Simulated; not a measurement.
LiH, CsCl type at its r2SCAN geometry, run at 4 levels of theory. (Calculated; spin-unpolarised; the phase may be known or hypothetical.)

The LDA input:
```yaml
crystal:
  lattice:
    - [2.5016587118, 0.0, 0.0]
    - [0.0, 2.5016587118, 0.0]
    - [0.0, 0.0, 2.5016587118]
  atoms:
    - { symbol: Li, position: [0.0, 0.0, 0.0] }
    - { symbol: H, position: [0.5, 0.5, 0.5] }
kpoints:
  mp_grid: { grid: [10, 10, 10] }
  band_path:
    path: [[0.0, 0.0, 0.0], [0.0, 0.5, 0.0], [0.5, 0.5, 0.0], [0.5, 0.5, 0.5]]
    npoints: 1
hamiltonian:
  xc: lda
scf:
  occupations: { method: fixed }
  n_extra_bands: 4
output:
  forces: true
  stress: true
  eigenvalues: true
```

Main results, then, where recorded, the levels near the gap in eV from the Fermi energy (columns number the bands from 0), one row a point of the path (Γ, X, M, R):
```
Crystal: 2 atoms, lattice volume = 15.656 Å³
Symmetry: 48 space group operations
Space group: Pm-3m (ITA 221)
```
```
Basis set: ecut = 420 eV, 305 PW (Γ)
k-points: 56 of 1000
SCF converged after 6 iterations
Free energy (F): -217.742894 eV
Fermi energy:    4.282047 eV
--- Stress (GPa, compression-positive) ---
       -2.364418       0.000000       0.000000
        0.000000      -2.364418       0.000000
        0.000000       0.000000      -2.364418
  P = ⅓ Tr σ = -2.3644 GPa (-23.644 kbar)
```
```tsv
band_0	band_1	band_2	band_3	band_4
-47.321	-9.045	11.463	11.463	11.463
-47.261	-6.822	0.364	11.184	15.657
-47.207	-2.763	1.088	1.088	8.708
-47.159	0.000	5.885	5.885	5.885
```

The LDA gap is indirect, 0.36 eV (R to X), below the direct gap of 3.85 eV at M.

r2SCAN. Against the first input these blocks differ (the band path and keys that only write files left aside):
```yaml
hamiltonian:
  xc: r2scan
```

```
Basis set: ecut = 500 eV, 389 PW (Γ)
k-points: 56 of 1000
SCF converged after 6 iterations
Free energy (F): -221.533141 eV
Fermi energy:    4.132193 eV
--- Stress (GPa, compression-positive) ---
       -0.000686       0.000000       0.000000
        0.000000      -0.000686       0.000000
        0.000000       0.000000      -0.000686
  P = ⅓ Tr σ = -0.0007 GPa (-0.007 kbar)
```
```tsv
band_0	band_1	band_2	band_3	band_4
-49.660	-9.196	12.931	12.931	12.931
-49.610	-6.826	1.124	12.645	17.656
-49.565	-2.853	2.065	2.065	10.204
-49.524	0.000	7.496	7.496	7.496
```

r2SCAN gives an indirect gap of 1.12 eV, from R to X; the least direct gap is 4.92 eV at M. The mean stress is close to zero (0.00 GPa).

**Question.** Another run on the same cell gave
```
Basis set: ecut = 500 eV, 389 PW (Γ)
k-points: 35 of 512
hybrid outer 1: dexx = +1.988e-5 eV, tail = 5.38e-8 eV
hybrid outer 2: dexx = +1.017e-9 eV, tail = 1.04e-9 eV, Δε = 2.00e-4 eV
hybrid SCF converged: 2 outer / 7 inner (+4 warm-up)
Free energy (F): -221.525896 eV
Fermi energy:    3.855985 eV
--- Stress (GPa, compression-positive) ---
       -0.106523       0.000000       0.000000
        0.000000      -0.106523       0.000000
        0.000000       0.000000      -0.106523
  P = ⅓ Tr σ = -0.1065 GPa (-1.065 kbar)
```
```tsv
band_0	band_1	band_2	band_3	band_4
-50.855	-9.546	13.584	13.584	13.584
-50.803	-7.066	1.641	13.312	18.284
-50.758	-2.934	2.589	2.589	10.754
-50.717	0.000	8.053	8.053	8.053
```
Which level of theory and mesh gave it?

**Answer.** It is r2SCANh, judged by the exchange loop and the size of the gap (a near hybrid could fit too), on 8×8×8; the blocks that differ from the first input, but for the band path:
```yaml
kpoints:
  mp_grid: { grid: [8, 8, 8] }
hamiltonian:
  xc: r2scanh
```
With r2SCANh the valence top lies at R and the conduction bottom at X, 1.64 eV higher; the smallest vertical gap, at M, is 5.52 eV. The mean stress, -0.1 GPa, is small, and the program warns that its thresholds are loose for a hybrid's stress.

**Question.** Another run on the same cell gave
```
Basis set: ecut = 420 eV, 305 PW (Γ)
k-points: 35 of 512
hybrid outer 1: dexx = +1.106e-3 eV, tail = 3.54e-6 eV
hybrid outer 2: dexx = +1.271e-8 eV, tail = 6.09e-9 eV, Δε = 1.64e-3 eV
hybrid SCF converged: 2 outer / 7 inner (+3 warm-up)
Free energy (F): -221.093926 eV
Fermi energy:    3.491550 eV
--- Stress (GPa, compression-positive) ---
       -0.223862       0.000000       0.000000
        0.000000      -0.223862       0.000000
        0.000000       0.000000      -0.223862
  P = ⅓ Tr σ = -0.2239 GPa (-2.239 kbar)
```
```tsv
band_0	band_1	band_2	band_3	band_4
-51.521	-9.875	13.925	13.925	13.925
-51.463	-7.299	2.130	13.585	18.324
-51.415	-2.948	3.024	3.024	10.874
-51.373	0.000	8.200	8.200	8.200
```
Which level of theory and mesh gave it?

**Answer.** It is PBE0, judged by the exchange loop and the size of the gap (a near hybrid could fit too), on 8×8×8; the blocks that differ from the first input, but for the band path:
```yaml
kpoints:
  mp_grid: { grid: [8, 8, 8] }
hamiltonian:
  xc: pbe0
```
PBE0 gives an indirect gap of 2.13 eV, from R to X; the least direct gap is 5.97 eV at M. The mean stress, -0.2 GPa, is small, and the program warns that its thresholds are loose for a hybrid's stress.

Small level splittings and stresses of the hybrids carry the error of their coarser meshes.

Totals of different functionals can't be compared.

The meshes of the hybrids are coarse, so their gaps aren't converged to the digits shown.

Wall times with 2 atoms in the input: LDA single point, 0.35 s; PBE band structure, 0.44 s; r2SCAN single point, 0.64 s; r2SCAN relaxation, 1.6 s; PBE relaxation, 3 s; PBE0 single point, 11 s; r2SCANh single point, 15 s. They ran on 2 threads (processor not recorded). Each time covers all that its run computed. The program was a development build.
